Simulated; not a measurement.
Computed with DFT PBE, scalar-relativistic, plane waves, PAW. Cutoff 420 eV, Γ-centred meshes of about 0.25 Å⁻¹ or finer for metals and 0.3 Å⁻¹ for insulators (2π included), Gaussian smearing. No spin polarisation.

These are static total energies at zero pressure.

Compare these two cells of SnGeP₆, each relaxed at this level.

A.

```
Sn Ge P
1.0
     7.04933    0.00000    0.00000
    -3.52467    6.10490    0.00000
     0.00000    0.00000    4.83642
Sn Ge P
1 1 6
Direct
  0.33333 0.66667 0.53245
  0.66667 0.33333 0.19963
  0.16276 0.83724 0.18102
  0.16276 0.32552 0.18102
  0.67448 0.83724 0.18102
  0.48886 0.51114 0.97317
  0.48886 0.97772 0.97317
  0.02228 0.51114 0.97317
```

B.

```
Sn Ge P
1.0
     6.09749   -3.56177    0.00000
     6.09749    3.56177    0.00000
    -0.92136    0.00000    4.10250
Sn Ge P
1 1 6
Direct
  0.32232 0.32232 0.71466
  0.68148 0.68148 0.21355
  0.82390 0.31690 0.87534
  0.68668 0.16995 0.12918
  0.17097 0.17097 0.07640
  0.31690 0.82390 0.87534
  0.16995 0.68668 0.12918
  0.82778 0.82778 0.89233
```

Question: Which is lower in energy, and by how much?

Answer: B is lower, by 36 meV/atom. A has space group P3m1 (No. 156), 26.0 Å³/atom and no gap on its mesh; B has space group Cm (No. 8), 22.3 Å³/atom and no gap. Counting P atoms around Ge and Sn (those within 1.25 times the shortest such distance or 1.15 times the sum of covalent radii; a plus sign parts nearer from farther groups), A has Sn 6+3, Ge 3 and B has Sn 4, Ge 3+1. A and B both hold P–P units of three or more atoms. The denser one is the lower, and pressure would at first widen the difference. Even the lower one lies +0.08 eV/atom against the reference forms of the elements (uncorrected), so neither is stable at this level. In A, Sn is surrounded by 3 P at 2.69 Å, 3 P at 2.85 Å and 3 P at 3.30 Å; Ge is surrounded by 3 P at 2.43 Å; around P on its first site lie 2 P at 2.24 Å and 1 Sn at 2.69 Å; 1 more site not described. In B, around Sn lie 3 P at 2.64–2.67 Å and 1 P at 2.90 Å; around Ge lie 3 P at 2.46–2.50 Å and 1 P at 3.02 Å; P on a site of symmetry 1 is surrounded by 2 P at 2.20–2.23 Å and 1 Ge at 2.50 Å; 3 more sites not described. Both come from trial cells of a structure search, whose lowest cell (R3m, 20.1 Å³/atom) lies 94 meV/atom below the lower of the two.

The zero gap of P3m1 may come from the functional, which often closes small gaps, or the cell may be a true semimetal. Cells relaxed within their symmetry can be saddle points. Some structure types and database cells were kept out of the candidates from the start, so a known form may be missing.

Timing: 3 of the runs behind this (PBE cell relaxation; inputs of 8 atoms) took 2.5 to 5.3 min of wall time each, on one thread of Intel Xeon Platinum 8259CL (Skylake/Cascade Lake). Launch command: `dft run input.yaml --threads 1 --pin off --max-ram 2560MiB --backend cpu --events-out ev --progress --plain --runs-dir out`. The hosts were shared, and the program was a development build.
